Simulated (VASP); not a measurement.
# Sn (Fd-3m) in VASP: notebook, part 3 of 3

VASP 6.6.1. Earlier steps stand in the parts before.

### Step 4. Band structure, PBEsol

INCAR reads:

```
  PREC = Accurate
  ENCUT = 520
  EDIFF = 1E-7
  ISMEAR = 0
  SIGMA = 0.03
  LREAL = False
  LASPH = True
  NELM = 80
  ALGO = Normal
  ISIF = 2
  LWAVE = False
  LCHARG = False
  GGA = PS
  NBANDS = 21
  ICORELEVEL = 1
```

KPOINTS reads:

```
Automatic mesh
0
Gamma
  10 10 10
```

POSCAR reads:

```
Sn                                      
1.0
    0.0000000000      3.2685833787      3.2685833787
    3.2685833787      0.0000000000      3.2685833787
    3.2685833787      3.2685833787      0.0000000000
  Sn            
     2
Direct
     0.0000000000000000    0.0000000000000000    0.0000000000000000
     0.2500000000000000    0.2500000000000000    0.2500000000000000
```

KPOINTS_OPT reads:

```
explicit points
209
Reciprocal
 0.0000000000  0.0000000000  0.0000000000 1
 0.0263157895  0.0000000000  0.0263157895 1
 0.0526315789  0.0000000000  0.0526315789 1
 0.0789473684  0.0000000000  0.0789473684 1
 0.1052631579  0.0000000000  0.1052631579 1
 0.1315789474  0.0000000000  0.1315789474 1
[... 201 lines left out ...]
 0.4250000000  0.0000000000  0.4250000000 1
 0.4500000000  0.0000000000  0.4500000000 1
```

Potentials or basis: VASP PAW PBE potentials, release 64 (Sn_d).

The run is started by

```console
$ cat potpaw_PBE.64/Sn_d/POTCAR > POTCAR
$ mpirun -np 1 vasp_std > vasp.out
```

OUTCAR:

```text
PREC = Accurate
   ENCUT = 520
   EDIFF = 1E-7
   ISMEAR = 0
   LREAL = False
   LASPH = True
   NELM = 80
   ISIF = 2
   GGA = PS

 ion  position               nearest neighbor table
   1  0.000  0.000  0.000-   2 2.83   2 2.83   2 2.83   2 2.83
   2  0.250  0.250  0.250-   1 2.83   1 2.83   1 2.83   1 2.83

  LATTYP: Found a face centered cubic cell.
 ALAT       =     6.5371667574

  Lattice vectors:

 A1 = (   0.0000000000,   3.2685833787,   3.2685833787)
[... 771 lines left out ...]

------------------------ aborting loop because EDIFF is reached ----------------------------------------

  FORCE on cell =-STRESS in cart. coord.  units (eV):
  Direction    XX          YY          ZZ          XY          YZ          ZX
  --------------------------------------------------------------------------------------
  -------------------------------------------------------------------------------------
  Total       -0.0148181     -0.0148181     -0.0148181      0.0000000      0.0000000      0.0000000
  in kB       -0.3399332     -0.3399332     -0.3399332      0.0000000      0.0000000      0.0000000
  external PRESSURE =      -0.3399332 kB  Pullay stress =       0.0000000 kB

 VOLUME and BASIS-vectors are now :
 -----------------------------------------------------------------------------
  energy-cutoff  :      520.00
  volume of cell :       69.84
      direct lattice vectors                 reciprocal lattice vectors
     0.000000000  3.268583379  3.268583379    -0.152971469  0.152971469  0.152971469
     3.268583379  0.000000000  3.268583379     0.152971469 -0.152971469  0.152971469
     3.268583379  3.268583379  0.000000000     0.152971469  0.152971469 -0.152971469

 POSITION                                       TOTAL-FORCE (eV/Angst)
 -----------------------------------------------------------------------------------
      0.00000      0.00000      0.00000        -0.000000     -0.000000     -0.000000
      1.63429      1.63429      1.63429         0.000000      0.000000      0.000000
 -----------------------------------------------------------------------------------
    total drift:                                0.000000      0.000000      0.000000

  FREE ENERGIE OF THE ION-ELECTRON SYSTEM (eV)
  ---------------------------------------------------
  free  energy   TOTEN  =        -8.4627447131 eV

  energy  without entropy=       -8.4625343097  energy(sigma->0) =       -8.46263951
```

It took 2.5 min on 1 thread of AMD EPYC 9R45 (Zen 5), shared host; peak memory 0.22 GiB.

Results:

```
Free energy             : -8.4627 eV
Pressure                : 0.0 GPa
Band gap along the path : none (metal or under the smearing width)
```

Levels at the corners of the path, in eV from the Fermi level:
```csv
point,band 12,band 13,band 14,band 15,band 16,band 17
Γ,-0.77,0.16,0.16,0.16,2.22,2.22
X,-7.38,-2.32,-2.32,0.86,0.86,7.65
X,-7.38,-2.32,-2.32,0.86,0.86,7.65
W,-7.33,-2.89,-2.89,3.41,3.41,4.05
W,-7.33,-2.89,-2.89,3.41,3.41,4.05
K,-6.91,-3.22,-1.97,1.13,3.37,5.70
K,-6.91,-3.22,-1.97,1.13,3.37,5.70
Γ,-0.77,0.16,0.16,0.16,2.22,2.22
Γ,-0.77,0.16,0.16,0.16,2.22,2.22
L,-6.16,-1.01,-1.01,-0.03,3.28,3.28
L,-6.16,-1.01,-1.01,-0.03,3.28,3.28
U,-6.91,-3.22,-1.97,1.13,3.37,5.70
U,-6.91,-3.22,-1.97,1.13,3.37,5.70
W,-7.33,-2.89,-2.89,3.41,3.41,4.05
W,-7.33,-2.89,-2.89,3.41,3.41,4.05
L,-6.16,-1.01,-1.01,-0.03,3.28,3.28
L,-6.16,-1.01,-1.01,-0.03,3.28,3.28
K,-6.91,-3.22,-1.97,1.13,3.37,5.70
U,-6.91,-3.22,-1.97,1.13,3.37,5.70
X,-7.38,-2.32,-2.32,0.86,0.86,7.65
```

Core levels (eV, on the scale of the bands):
```tsv
atom	levels
1 Sn	1s -28997.7, 2s -4369.2, 2p -3920.8, 3s -835.4, 3p -688.9, 3d -463.6, 4s -124.2, 4p -80.0
2 Sn	1s -28997.7, 2s -4369.2, 2p -3920.8, 3s -835.4, 3p -688.9, 3d -463.6, 4s -124.2, 4p -80.0
```

Caveat: the PAW data sets were made with another functional, which shifts forces and pressure a little; spin-orbit coupling is left out, which moves the levels of the heavy elements.

### Step 5. The runs side by side

```csv
level,potentials or basis,spin,k mesh,pressure (GPa)
TB-mBJ,"VASP PAW PBE potentials, release 64 (Sn_d)","SOC, no magnetisation",6 × 6 × 6,-
LDA,"VASP PAW LDA potentials, release 64 (Sn_d)",off,10 × 10 × 10,-1.2
PBEsol,"VASP PAW PBE potentials, release 64 (Sn_d)",off,10 × 10 × 10,0.0
```

Alike in all rows: task band structure; cell as given; cutoff (eV) 520; smearing gaussian 0.03 eV.

Caveats: the PAW data sets were made with another functional, which shifts forces and pressure a little (some runs); spin-orbit coupling is left out, which moves the levels of the heavy elements (some runs).

Total energies depend on the potentials used, so only differences within one code and one set of settings carry meaning.
